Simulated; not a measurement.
Method: DFT PBE, scalar-relativistic, plane waves, PAW. Settings: cutoff 420 eV, Γ-centred meshes spaced at most about 0.3 Å⁻¹, and about 0.25 Å⁻¹ or finer for metals (2π included), Gaussian smearing. No spin polarisation.

Each guess is relaxed in cell and atoms at zero pressure, on a coarse mesh first where it starts far from rest and then on a converged one. The steps can't lower the symmetry of the start, but it can rise. Energies are static (0 K, no zero-point motion).

Two unrelaxed guesses for Rb3AlAu:

A.

```xyz
5
Lattice="5.3707 0.0000 0.0000 0.0000 5.3707 0.0000 0.0000 0.0000 5.3707" Properties=species:S:1:pos:R:3 pbc="T T T"
Rb    2.6854    0.0000    0.0000
Rb    0.0000    2.6854    0.0000
Rb    0.0000    0.0000    2.6854
Al    2.6854    2.6854    2.6854
Au    0.0000    0.0000    0.0000
```

B.

```xyz
5
Lattice="5.5832 0.0000 0.0000 0.0000 5.5832 0.0000 0.0000 0.0000 5.5832" Properties=species:S:1:pos:R:3 pbc="T T T"
Rb    2.7916    0.0000    0.0000
Rb    0.0000    2.7916    0.0000
Rb    0.0000    0.0000    2.7916
Al    2.7916    2.7916    2.7916
Au    0.0000    0.0000    0.0000
```

Task: Where do they end, and which end is lower?

Result: Both fall into one structure. A: Pm-3m at 31.0 Å³/atom → Pm-3m (antiperovskite type) at 56.8 Å³/atom; B: Pm-3m at 34.8 Å³/atom → Pm-3m (antiperovskite type) at 56.8 Å³/atom. Conventional cell: a = 6.572 Å. Around Rb lie 2 Au at 3.29 Å, 4 Al at 4.65 Å and 8 Rb at 4.65 Å; Al is surrounded by 12 Rb at 4.65 Å; Au has 6 Rb at 3.29 Å.

```cif
data_structure
_symmetry_space_group_name_H-M 'Pm-3m'
_symmetry_Int_Tables_number 221
_cell_length_a 6.5716
_cell_length_b 6.5716
_cell_length_c 6.5716
_cell_angle_alpha 90.000
_cell_angle_beta 90.000
_cell_angle_gamma 90.000
_cell_volume 283.80
loop_
_atom_site_label
_atom_site_type_symbol
_atom_site_symmetry_multiplicity
_atom_site_Wyckoff_symbol
_atom_site_fract_x
_atom_site_fract_y
_atom_site_fract_z
_atom_site_occupancy
Rb1 Rb 3 d 0.50000 0.00000 0.00000 1
Al1 Al 1 b 0.50000 0.50000 0.50000 1
Au1 Au 1 a 0.00000 0.00000 0.00000 1
```

Ends held by symmetry can be saddle points. Even the lowest of the cells shown lies +0.25 eV/atom against the elements. Spin–orbit coupling, which can matter for Au, is left out. Some types were kept out of the candidates beforehand, so the set may lack a known form.
